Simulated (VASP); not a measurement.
# GaN (P1) in VASP: notebook

One crystal, GaN, is run at these levels: r2SCAN0, PBE0; tasks: single point.

Program: VASP 6.6.1. These are calculated values, not measurements. Logs are shortened: lines on timing, memory, paths and dates and some standing lists are left out, and cuts for length are marked.

**1. The cell of the first run**

The typed cell holds 36 atoms: a = 8.942 Å, b = 8.942 Å, c = 5.367 Å, α = 90.00°, β = 90.00°, γ = 120.00°.

The cell was built by a generator and needn't be a form met in nature.

**2. Single point, r2SCAN0 (supercell [3, 3, 2], atoms moved at random, drawn with an rms of 0.05 Å)**

POSCAR reads:

```
GaN
1.0
    8.9419200000      0.0000000000      0.0000000000
   -4.4709600000      7.7439300000      0.0000000000
    0.0000000000      0.0000000000      5.3667400000
Ga N
18 18
Direct
    0.2249740000      0.1142930000      0.2518470000
    0.2196050000      0.1146170000      0.7524950000
    0.2215470000      0.4466950000      0.2520380000
    0.2232650000      0.4445530000      0.7530560000
    0.2194370000      0.7771460000      0.2473050000
    0.2243090000      0.7779310000      0.7483650000
    0.5524350000      0.1101140000      0.2500460000
    0.5571390000      0.1161230000      0.7556280000
    0.5428020000      0.4371250000      0.2490230000
    0.5545540000      0.4452710000      0.7512150000
    0.5605080000      0.7734690000      0.2478890000
    0.5636630000      0.7802820000      0.7537070000
    0.8839730000      0.1047250000      0.2509360000
    0.8868780000      0.1063550000      0.7461810000
    0.8868180000      0.4407830000      0.2494510000
    0.8892790000      0.4445810000      0.7471700000
    0.8926080000      0.7812290000      0.2517940000
    0.8875620000      0.7806110000      0.7471970000
    0.0008740000     -0.0041520000      0.0051120000
   -0.0024860000     -0.0048380000      0.4982450000
    0.0007100000      0.3343900000     -0.0054900000
   -0.0033290000      0.3341070000      0.4973910000
    0.0022610000      0.6696090000     -0.0092170000
    0.0032260000      0.6714110000      0.4983370000
    0.3320700000      0.0029140000      0.0014170000
    0.3356700000     -0.0013370000      0.4917170000
    0.3321010000      0.3316060000      0.0043340000
    0.3308240000      0.3270150000      0.4933190000
    0.3376150000      0.6693000000     -0.0035790000
    0.3341930000      0.6683930000      0.5026180000
    0.6701030000      0.0009940000     -0.0005300000
    0.6678430000      0.0040900000      0.4874180000
    0.6662650000      0.3334610000     -0.0079680000
    0.6665220000      0.3308100000      0.5048210000
    0.6675410000      0.6692590000      0.0068130000
    0.6662550000      0.6632740000      0.4915350000
```

INCAR.step1 reads:

```
SYSTEM = GaN
PREC = Accurate ; ENCUT = 450
EDIFF = 1E-5 ; ISMEAR = 0
SIGMA = 0.05 ; LREAL = Auto
LASPH = .TRUE. ; NELM = 60
ALGO = Normal ; ISIF = 2
LWAVE = .TRUE. ; LCHARG = .FALSE.
NSIM = 16 ; GGA = PE
LUSENCCL = .FALSE.
```

INCAR.step2 reads:

```
SYSTEM = GaN
PREC = Accurate ; ENCUT = 450
EDIFF = 1E-5 ; ISMEAR = 0
SIGMA = 0.05 ; LREAL = Auto
LASPH = .TRUE. ; NELM = 60
ALGO = Normal ; ISIF = 2
LWAVE = .FALSE. ; LCHARG = .FALSE.
METAGGA = R2SCAN ; LHFCALC = .TRUE.
AEXX = 0.25 ; LMIXTAU = .TRUE.
PRECFOCK = Fast ; NSIM = 16
ISTART = 1 ; LUSENCCL = .FALSE.
```

KPOINTS reads:

```
Automatic mesh
0
G
  1 1 1
  0 0 0
```

Potentials or basis: VASP PAW PBE potentials, release 64 (Ga_d, N).

The run is started by

```bash
$ cat potpaw_PBE.64/Ga_d/POTCAR potpaw_PBE.64/N/POTCAR > POTCAR
$ cp INCAR.step1 INCAR
$ mpirun -np 1 vasp_gam > vasp.out
$ cp INCAR.step2 INCAR
$ mpirun -np 1 vasp_gam > vasp.out
```

OUTCAR:

```text
SYSTEM = GaN
   PREC = Accurate
   ENCUT = 450
   EDIFF = 1E-5
   ISMEAR = 0
   LREAL = Auto
   LASPH = .TRUE.
   NELM = 60
   ISIF = 2
   METAGGA = R2SCAN
   LHFCALC = .TRUE.
   AEXX = 0.25
   PRECFOCK = Fast
   ISTART = 1

 ion  position               nearest neighbor table
   1  0.225  0.114  0.252-  28 2.10  27 2.14  25 2.16  26 2.17  19 2.18  20 2.20   2 2.68   2 2.69
                             9 2.86
   2  0.220  0.115  0.752-  28 2.15  27 2.16  19 2.17  25 2.19  20 2.20  26 2.28   1 2.68   1 2.69

   3  0.222  0.447  0.252-  30 2.18  22 2.18  27 2.20  28 2.20  21 2.20  29 2.20   4 2.68   4 2.69
                             9 2.92
   4  0.223  0.445  0.753-  21 2.16  29 2.18  27 2.18  30 2.19  22 2.23  28 2.23   3 2.68   3 2.69

   5  0.219  0.777  0.247-  24 2.15  26 2.16  23 2.17  25 2.19  30 2.21  29 2.21   6 2.68   6 2.69

   6  0.224  0.778  0.748-  30 2.15  23 2.16  29 2.17  24 2.18  26 2.20  25 2.21   5 2.68   5 2.69

   7  0.552  0.110  0.250-  26 2.12  32 2.14  25 2.17  34 2.19  31 2.21  33 2.22   8 2.65   8 2.71

   8  0.557  0.116  0.756-  33 2.11  34 2.14  25 2.19  31 2.20  26 2.23  32 2.25   7 2.65   7 2.71

   9  0.543  0.437  0.249-  27 2.09  28 2.10  36 2.18  35 2.22  33 2.24  34 2.25  10 2.67  10 2.70
                             1 2.86   3 2.92
  10  0.555  0.445  0.751-  33 2.16  36 2.19  27 2.19  34 2.20  35 2.21  28 2.22   9 2.67   9 2.70

  11  0.561  0.773  0.248-  35 2.09  36 2.12  29 2.19  32 2.20  31 2.21  30 2.22  12 2.65  12 2.72

  12  0.564  0.780  0.754-  35 2.15  31 2.16  29 2.18  36 2.21  30 2.23  32 2.25  11 2.65  11 2.72
                            18 2.90  14 2.90
  13  0.884  0.105  0.251-  32 2.10  31 2.14  20 2.18  19 2.19  22 2.21  21 2.25  14 2.66  14 2.71

  14  0.887  0.106  0.746-  31 2.16  20 2.17  32 2.19  21 2.21  22 2.21  19 2.23  13 2.66  13 2.71
                            12 2.90  18 2.92
  15  0.887  0.441  0.249-  22 2.14  21 2.19  34 2.19  33 2.20  24 2.23  23 2.25  16 2.67  16 2.70

  16  0.889  0.445  0.747-  22 2.15  34 2.16  21 2.17  33 2.17  23 2.18  24 2.21  15 2.67  15 2.70

  17  0.893  0.781  0.252-  20 2.12  19 2.12  24 2.16  36 2.17  35 2.18  23 2.21  18 2.66  18 2.71

  18  0.888  0.781  0.747-  20 2.13  19 2.17  23 2.18  24 2.19  36 2.20  35 2.20  17 2.66  17 2.71
                            12 2.90  14 2.92
  19  0.001  0.996  0.005-  17 2.12  18 2.17   2 2.17   1 2.18  13 2.19  14 2.23
  20  0.998  0.995  0.498-  17 2.12  18 2.13  14 2.17  13 2.18   2 2.20   1 2.20
  21  0.001  0.334  0.995-   4 2.16  16 2.17  15 2.19   3 2.20  14 2.21  13 2.25
  22  0.997  0.334  0.497-  15 2.14  16 2.15   3 2.18  14 2.21  13 2.21   4 2.23
  23  0.002  0.670  0.991-   6 2.16   5 2.17  16 2.18  18 2.18  17 2.21  15 2.25
  24  0.003  0.671  0.498-   5 2.15  17 2.16   6 2.18  18 2.19  16 2.21  15 2.23
[... 10 lines left out ...]
  35  0.668  0.669  0.007-  11 2.09  12 2.15  17 2.18  18 2.20  10 2.21   9 2.22
  36  0.666  0.663  0.492-  11 2.12  17 2.17   9 2.18  10 2.19  18 2.20  12 2.21

  LATTYP: Found a hexagonal cell.
 ALAT       =     8.9419200000
 C/A-ratio  =     0.6001775905

  Lattice vectors:

 A1 = (   8.9419200000,   0.0000000000,   0.0000000000)
 A2 = (  -4.4709600000,   7.7439300000,   0.0000000000)
 A3 = (   0.0000000000,   0.0000000000,   5.3667400000)

Analysis of symmetry for initial positions (statically):
=====================================================================
 Subroutine PRICEL returns:
 Original cell was already a primitive cell.

 Routine SETGRP: Setting up the symmetry group for a
 hexagonal supercell.

 Subroutine GETGRP returns: Found  1 space group operations
 (whereof  1 operations were pure point group operations)
 out of a pool of 24 trial point group operations.

The static configuration has the point symmetry C_1 .

Analysis of symmetry for dynamics (positions and initial velocities):
=====================================================================
 Subroutine PRICEL returns:
 Original cell was already a primitive cell.

 Routine SETGRP: Setting up the symmetry group for a
 hexagonal supercell.

 Subroutine GETGRP returns: Found  1 space group operations
 (whereof  1 operations were pure point group operations)
 out of a pool of 24 trial point group operations.

The dynamic configuration has the point symmetry C_1 .

 Subroutine INISYM returns: Found  1 space group operations
 (whereof  1 operations are pure point group operations),
 and found     1 'primitive' translations

----------------------------------------------------------------------------------------

                                     Primitive cell

  volume of cell :     371.6231

  direct lattice vectors                    reciprocal lattice vectors
     8.941920000  0.000000000  0.000000000     0.111832805  0.064566699 -0.000000000
    -4.470960000  7.743930000  0.000000000     0.000000000  0.129133399  0.000000000
[... 74 lines left out ...]
   NELM   =     60;   NELMIN=  2; NELMDL=  0     # of ELM steps
   EDIFF  = 0.1E-04   stopping-criterion for ELM
   LREAL  =      T    real-space projection
   EDIFFG = 0.1E-03   stopping-criterion for IOM
   NSW    =      0    number of steps for IOM
   IBRION =     -1    ionic relax: 0-MD 1-quasi-New 2-CG
   NFREE  =      0    steps in history (QN), initial steepest desc. (CG)
   ISIF   =      2    stress and relaxation
   ISYM   =      3    0-nonsym 1-usesym 2-fastsym
   POTIM  = 0.5000    time-step for ionic-motion
   TEBEG  =    0.0;   TEEND  =   0.0 temperature during run
   PSTRESS=    0.0 pullay stress
   NELECT =     324.0000    total number of electrons
   NUPDOWN=      -1.0000    fix difference up-down
   EMIN   =  10.00;   EMAX   =-10.00  energy-range for DOS
   EFERMI =   0.00;   METHOD = LEGACY
   ISMEAR =     0;   SIGMA  =   0.05  broadening in eV -4-tet -1-fermi 0-gaus
   EFERMI_NEDOS =   21; number of points for ismear=-14 and -15
   IALGO  =     38    algorithm
   IMIX   =      1    mixing-type and parameters
     AMIX     =   0.40;   BMIX     =  1.00
     AMIX_MAG =   1.60;   BMIX_MAG =  1.00
  volume/ion in A,a.u.               =      10.32        69.66
  Fermi-wavevector in a.u.,A,eV,Ry     =   1.563948  2.955433 33.278934  2.445933
  Thomas-Fermi vector in A             =   2.666644
   LORBIT       =      0    0 simple, 1 ext, 2 COOP (PROOUT), +10 PAW based schemes
   METAGGA = R2SCAN    functional components
   LHFCALC =     T    Hartree Fock is set to
   PRECFOCK=fast      Normal, Fast or Accurate (Low or Medium for compatibility)
   ENCUT4O =  -1.0   cutoff for four orbital integrals eV
   NKREDX  =     1    reduce k-point grid by
   NKREDY  =     1    reduce k-point grid by
   NKREDZ  =     1    reduce k-point grid by
   AEXX    =    0.2500 exact exchange contribution
   HFSCREEN=    0.0000 screening length (either q_TF or 0.3 A-1)
   HFSCREENC=   0.0000 screening length for correlation (either q_TF or 0.3 A-1)
   ENCUTFOCK=  -1.0 apply spherical cutoff to Coloumb kernel
   IVDW    =     0    specifies the selected vdW correction
   LEPSILON=     F    determine dielectric tensor
   LRPA    =     F    only Hartree local field effects (RPA)
 non-spin polarized calculation
 Gauss-broadening in eV      SIGMA  =   0.05
  energy-cutoff  :      450.00
  volume of cell :      371.62
 maximum number of plane-waves:      4024
 NGX is ok and might be reduce to    64
  NGX = 36; NGY = 36; NGZ = 20

 number of electron     324.0000058 magnetization

 Free energy of the ion-electron system (eV)
  ---------------------------------------------------
  ext. energy  EPLUGINS =         0.00000000
  ---------------------------------------------------
  free energy    TOTEN  =      -352.62841273 eV

  energy without entropy =     -352.62841273  energy(sigma->0) =     -352.62841273

 E-fermi :   7.3459     XC(G=0): -10.4350

 val. band max:        7.0710705493   @ k =   0.0000   0.0000   0.0000
 cond. band min:       8.6239886906   @ k =   0.0000   0.0000   0.0000
 fundamental gap:      1.5529181413
 Fermi energy:         7.3458531903

 k-point     1 :       0.0000    0.0000    0.0000
  band No.  band energies     occupation
      1     -12.6971      2.00000
      2     -12.4153      2.00000
      3     -12.3400      2.00000
      4     -12.3236      2.00000
      5     -12.2862      2.00000
      6     -12.2522      2.00000
[... 166 lines left out ...]
    173       9.8982      0.00000
    174      11.2287      0.00000
 [bands above 174 left out]

------------------------ aborting loop because EDIFF is reached ----------------------------------------

  FORCE on cell =-STRESS in cart. coord.  units (eV):
  Direction    XX          YY          ZZ          XY          YZ          ZX
  --------------------------------------------------------------------------------------
  -------------------------------------------------------------------------------------
  Total      -42.5929442    -41.7707259     -2.6571366     -0.9590126      0.3265113     -0.2228985
  in kB     -183.6307844   -180.0859582    -11.4557022     -4.1345872      1.4076869     -0.9609812
  external PRESSURE =    -125.0574816 kB  Pullay stress =       0.0000000 kB

 VOLUME and BASIS-vectors are now :
 -----------------------------------------------------------------------------
  energy-cutoff  :      450.00
  volume of cell :      371.62
      direct lattice vectors                 reciprocal lattice vectors
     8.941920000  0.000000000  0.000000000     0.111832805  0.064566699 -0.000000000
    -4.470960000  7.743930000  0.000000000     0.000000000  0.129133399  0.000000000
     0.000000000  0.000000000  5.366740000     0.000000000 -0.000000000  0.186332858

 POSITION                                       TOTAL-FORCE (eV/Angst)
 -----------------------------------------------------------------------------------
      1.50070      0.88508      1.35160         0.172648     -0.621661     -0.258927
      1.45124      0.88759      4.03845         0.389045     -0.576988      0.349091
     -0.01610      3.45917      1.35262        -0.422530     -0.009717     -0.052221
      0.00884      3.44259      4.04146        -0.592361      0.640063      0.316480
     -1.51240      6.01816      1.32722         0.097040      0.251897      0.354546
     -1.47235      6.02424      4.01628        -0.005275     -0.124587     -0.297252
[... 28 lines left out ...]
      2.97687      5.18269      0.03656        -0.220749      2.140698     -0.679974
      2.99213      5.13635      2.63794        -0.183596     -2.279066      1.179582
 -----------------------------------------------------------------------------------
    total drift:                                0.016089      0.011969      0.042452

  FREE ENERGIE OF THE ION-ELECTRON SYSTEM (eV)
  ---------------------------------------------------
  free  energy   TOTEN  =      -352.6284127343 eV

  energy  without entropy=     -352.6284127343  energy(sigma->0) =     -352.62841273
```

Wall time 41 min (1 × NVIDIA H100 80GB with 1 thread of AMD EPYC 7R13 (Zen 3), shared host); peak memory 2.9 GiB.

The run converged, but some of its settings lie outside the range that counts as converged, so its numbers aren't taken as properties of the crystal.

What came out:

| Item | Value |
| --- | --- |
| Free energy | -352.6284 eV |
| Largest force | 2.940 eV/Å |
| Band gap on the k mesh | 1.55 eV |

Caveat: the k mesh is coarse (spacing up to 1.17 Å⁻¹), so the values aren't converged, least of all with exact exchange; the cutoff is under 1.25 times the usual one of these potentials, so pressure, stress and relaxed cells hold a basis-set (Pulay) error; the PAW data sets were made with another functional, which shifts forces and pressure a little; an odd mesh through Γ misses points on the zone boundary, where band edges often lie.

**3. Single point, PBE0 (supercell [3, 3, 3], atoms moved at random, drawn with an rms of 0.05 Å)**

POSCAR reads:

```
GaN
1.0
    8.9419200000      0.0000000000      0.0000000000
   -4.4709600000      7.7439300000      0.0000000000
    0.0000000000      0.0000000000      8.0501100000
Ga N
27 27
Direct
    0.2249740000      0.1142930000      0.1678980000
    0.2196050000      0.1146170000      0.5016630000
    0.2215470000      0.1133610000      0.8346920000
    0.2232650000      0.4445530000      0.1687040000
    0.2194370000      0.4438120000      0.4982030000
    0.2243090000      0.4445970000      0.8322430000
    0.2191020000      0.7767800000      0.1666970000
    0.2238050000      0.7827900000      0.5037520000
    0.2094680000      0.7704590000      0.8326820000
    0.5545540000      0.1119380000      0.1674770000
    0.5605080000      0.1068020000      0.4985930000
    0.5636630000      0.1136150000      0.8358040000
    0.5506400000      0.4380590000      0.1672910000
    0.5535450000      0.4396890000      0.4974540000
    0.5534850000      0.4407830000      0.8329670000
    0.5559460000      0.7779150000      0.1647800000
    0.5592750000      0.7812290000      0.5011960000
    0.5542290000      0.7806110000      0.8314650000
    0.8897640000      0.1069580000      0.1700750000
    0.8864040000      0.1062720000      0.4988300000
    0.8896000000      0.1121670000      0.8296730000
    0.8855610000      0.4452170000      0.1649270000
    0.8911510000      0.4473860000      0.4938560000
    0.8921160000      0.4491880000      0.8322250000
    0.8876270000      0.7806910000      0.1676110000
    0.8912270000      0.7764390000      0.4944780000
    0.8876570000      0.7760500000      0.8362230000
   -0.0025090000     -0.0063180000     -0.0044540000
    0.0042820000      0.0026330000      0.3309470000
    0.0008600000      0.0017260000      0.6684120000
    0.0034370000      0.3343270000     -0.0003530000
    0.0011770000      0.3374230000      0.3249450000
   -0.0004010000      0.3334610000      0.6613550000
   -0.0001450000      0.6641440000      0.0032140000
    0.0008750000      0.6692590000      0.3378760000
   -0.0004120000      0.6632740000      0.6610230000
    0.3390000000     -0.0004310000     -0.0025660000
    0.3334470000     -0.0007420000      0.3365090000
    0.3334740000      0.0000530000      0.6640040000
    0.3329060000      0.3293280000      0.0024820000
    0.3354930000      0.3274270000      0.3241430000
    0.3403380000      0.3432040000      0.6629370000
    0.3302780000      0.6689480000     -0.0031330000
    0.3309610000      0.6653180000      0.3353160000
    0.3325120000      0.6677430000      0.6660090000
    0.6632130000     -0.0012390000     -0.0035420000
    0.6645120000     -0.0043540000      0.3292600000
    0.6714520000     -0.0002060000      0.6664660000
    0.6675680000      0.3317030000     -0.0008520000
    0.6686400000      0.3344270000      0.3290130000
    0.6683190000      0.3310460000      0.6627310000
    0.6628890000      0.6651540000      0.0060640000
    0.6630330000      0.6672870000      0.3253660000
    0.6684040000      0.6701520000      0.6657850000
```

INCAR.step1 reads:

```
PREC     = Accurate       # precision mode
ENCUT    = 450            # plane-wave cutoff, eV
EDIFF    = 1E-5           # SCF threshold, eV
ISMEAR   = 0              # smearing method
SIGMA    = 0.05           # smearing width, eV
LREAL    = Auto         
LASPH    = T              # aspherical terms in the spheres
NELM     = 60             # most SCF steps
ALGO     = Normal         # electronic algorithm
ISIF     = 2              # what is computed and relaxed
LWAVE    = T              # write WAVECAR
LCHARG   = F              # write CHGCAR
NBANDS   = 276            # bands
NSIM     = 8            
GGA      = PE             # functional
LUSENCCL = F
```

INCAR.step2 reads:

```
PREC     = Accurate       # precision mode
ENCUT    = 450            # plane-wave cutoff, eV
EDIFF    = 1E-5           # SCF threshold, eV
ISMEAR   = 0              # smearing method
SIGMA    = 0.05           # smearing width, eV
LREAL    = Auto         
LASPH    = T              # aspherical terms in the spheres
NELM     = 60             # most SCF steps
ALGO     = Normal         # electronic algorithm
ISIF     = 2              # what is computed and relaxed
LWAVE    = F              # write WAVECAR
LCHARG   = F              # write CHGCAR
GGA      = PE             # functional
LHFCALC  = T              # exact exchange
AEXX     = 0.25           # exact-exchange fraction
PRECFOCK = Fast         
HFRCUT   = -1           
NBANDS   = 276            # bands
NSIM     = 8            
ISTART   = 1            
LUSENCCL = F
```

KPOINTS reads:

```
regular mesh
0
Gamma
  1 1 1
```

Potentials or basis: VASP PAW PBE potentials, release 64 (Ga_d, N).

The run is started by

```bash
$ cat potpaw_PBE.64/Ga_d/POTCAR potpaw_PBE.64/N/POTCAR > POTCAR
$ cp INCAR.step1 INCAR
$ mpirun -np 1 vasp_gam > vasp.out
$ cp INCAR.step2 INCAR
$ mpirun -np 1 vasp_gam > vasp.out
```

It took 43 min on 1 × NVIDIA H100 80GB with 1 thread of AMD EPYC 7R13 (Zen 3), shared host; peak memory 1.9 GiB.

These settings aren't checked as converged: the numbers below hold their error.

What came out:

* Free energy: -357.0839 eV
* Largest force: 1.263 eV/Å
* Band gap on the k mesh: 1.19 eV

Caveat: the k mesh is coarse (spacing up to 0.81 Å⁻¹), so the values aren't converged, least of all with exact exchange; the cutoff is under 1.25 times the usual one of these potentials, so pressure, stress and relaxed cells hold a basis-set (Pulay) error; the PAW data sets were made with another functional, which shifts forces and pressure a little; an odd mesh through Γ misses points on the zone boundary, where band edges often lie.
